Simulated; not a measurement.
## Pressure against volume in AlRuN

It was reached by relaxing an invented guess, and it needn't be the stable form of this composition.

The calculation used an electronic-structure code, DFT PBE, scalar-relativistic, plane waves, PAW. Plane waves to 420 eV, a 12×12×4 mesh through Γ for the 6-atom cell and 0.01 eV Gaussian smearing; no spin polarisation.

```
Al Ru N
1.0
     2.88639    0.00000    0.00000
    -1.44320    2.49969    0.00000
     0.00000    0.00000    9.08102
Al Ru N
2 2 2
Cartesian
  0.0000 1.6665 2.2963
  1.4432 0.8332 6.8368
  0.0000 0.0000 8.8444
  0.0000 0.0000 4.3038
  1.4432 0.8332 1.0701
  0.0000 1.6665 5.6106
```

The cell was set to several volumes, with shape and atoms relaxed at each where symmetry leaves them free. Pressure is positive in compression, and energies count from the lowest row.

| row | V (Å³/atom) | P (GPa) | ΔE (meV/atom) | gap on mesh (eV) |
| --- | --- | --- | --- | --- |
| 1 | 9.610 | 39.11 | 142.4 | 0.00 |
| 2 | 9.937 | ? | ? | ? |
| 3 | 10.265 | 16.35 | 31.6 | 0.10 |
| 4 | 10.592 | 7.50 | 7.5 | 0.15 |
| 5 | 10.920 | 0.00 | 0.0 | 0.19 |
| 6 | 11.248 | -6.34 | 6.7 | 0.24 |
| 7 | 11.575 | -11.71 | 25.3 | 0.29 |
| 8 | 12.012 | -17.59 | 65.5 | 0.34 |

Question: Find B = −V·ΔP/ΔV from rows 4 and 6 and from rows 1 and 3, and from the two its slope B′ and its value B0 at zero pressure.

Answer: Rows 4 and 6 give −(10.592 + 11.248)/2 × (-6.34 − (7.50))/(11.248 − 10.592) = 230.4 GPa at a mean pressure of 0.58 GPa. Rows 1 and 3 give −(9.610 + 10.265)/2 × (16.35 − (39.11))/(10.265 − 9.610) = 345.3 GPa at a mean pressure of 27.73 GPa. So B′ = (345.3 − 230.4)/(27.73 − (0.58)) = 4.23 and B0 = 230.4 − 4.23 × (0.58) = 227.9 GPa. A third-order Birch–Murnaghan fit to all the energies gives B0 = 229.3 GPa and B′ = 4.5.

Question: Estimate the pressure and energy of row 2.

Answer: From row 5, V0 = 10.920 × (1 + (0.00)/227.9) = 10.920 Å³/atom. Murnaghan's form P = (B0/B′)·[(V0/V)^B′ − 1] gives (227.9/4.23) × [(10.920/9.937)^4.23 − 1] = 26.42 GPa; the computed pressure is 26.80 GPa, so the estimate is off by -0.38 GPa. The work of compression from row 3, with the mean of the two pressures, gives ΔE = 31.6 + (26.42 + 16.35)/2 × (10.265 − 9.937)/160.2 × 1000 = 75.4 meV/atom (1 eV/Å³ = 160.2 GPa); the computed value is 75.4 meV/atom. Its gap on the mesh is 0.05 eV.

Kohn–Sham gaps at this level usually fall short of measured ones. Small gaps are read on the mesh alone, and bands can cross between its points. All volumes keep the k mesh of the relaxed cell. A later test with randomly moved atoms came back to the same energy, though modes that don't fit the test's cell weren't probed.

Wall-clock times with 6 atoms in the input, where recorded: PBE fixed-volume relaxation (7 runs), 26 to 31 s each; PBE cell relaxation (2 runs), 30 to 35 s each. They ran on one thread of Intel Xeon 6975P-C (Granite Rapids). Launch command: `dft run input.yaml --threads 1 --pin off --max-ram 2560MiB --backend cpu --events-out ev --progress --plain --runs-dir out`. Each time covers all that its run computed. The hosts were shared with other jobs. The program was a development build.
